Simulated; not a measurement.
A relaxed cell of SiO₂ is given with its symmetry left out. The cell was found from a structure generator's guess, not taken from experiment.

These are results of an electronic-structure code, DFT PBE+D3(BJ), scalar-relativistic, plane waves, PAW, not measurements. Cutoff 420 eV, Γ-centred mesh, Gaussian smearing, no spin polarisation.

This is a two-dimensional sheet: the third axis spans vacuum and isn't periodic.

```
CELL_PARAMETERS angstrom
2.68753 0.00000 0.00000
-1.34376 2.32748 0.00000
0.00000 0.00000 37.22345
ATOMIC_POSITIONS crystal
Si 0.56234 0.12468 0.21975
Si 0.56346 0.12691 0.34420
O 0.89570 0.79141 0.24435
O 0.22902 0.45803 0.19509
O 0.89681 0.79363 0.36885
O 0.23013 0.46026 0.31959
```

Formation energies are uncorrected and refer to the elements' standard structures at the same level (O₂ as a molecule).

Question: What layer group does it have?

Answer: p-3m1 (No. 72). In-plane cell: a = 2.688 Å, b = 2.688 Å, γ = 120.0°, thickness 6.47 Å between the outermost nuclei. Si at height 0.92 Å has 6 O at 1.80 Å; O at height 1.83 Å has 3 Si at 1.80 Å; O at height 0.00 Å has 3 Si at 1.80 Å.

Question: What is its formation energy per atom?

Answer: −2.511 eV/atom. It lies below the elements, which doesn't yet make it stable against other compounds or structures.

Question: Is it a metal?

Answer: No, the gap on the 12×12×1 mesh is 6.46 eV.

The last run used a 12×12×1 mesh for its 6-atom cell and Gaussian smearing of 0.02 eV. Kohn–Sham gaps at this level usually fall short of measured ones. A structure relaxed within its symmetry needn't be a true minimum.

Wall time of the runs with 6 atoms in the input, where recorded: PBE+D3(BJ) single point, 8 s; PBE+D3(BJ) cell relaxation (2 runs), 49 to 68 s each. They ran on one thread of Intel Xeon 6975P-C (Granite Rapids). Launch command: `dft run input.yaml --threads 1 --pin off --max-ram 2560MiB --backend cpu --events-out ev --progress --plain --runs-dir out`. This isn't a like-for-like benchmark. The hosts were shared, and the program was a development build.
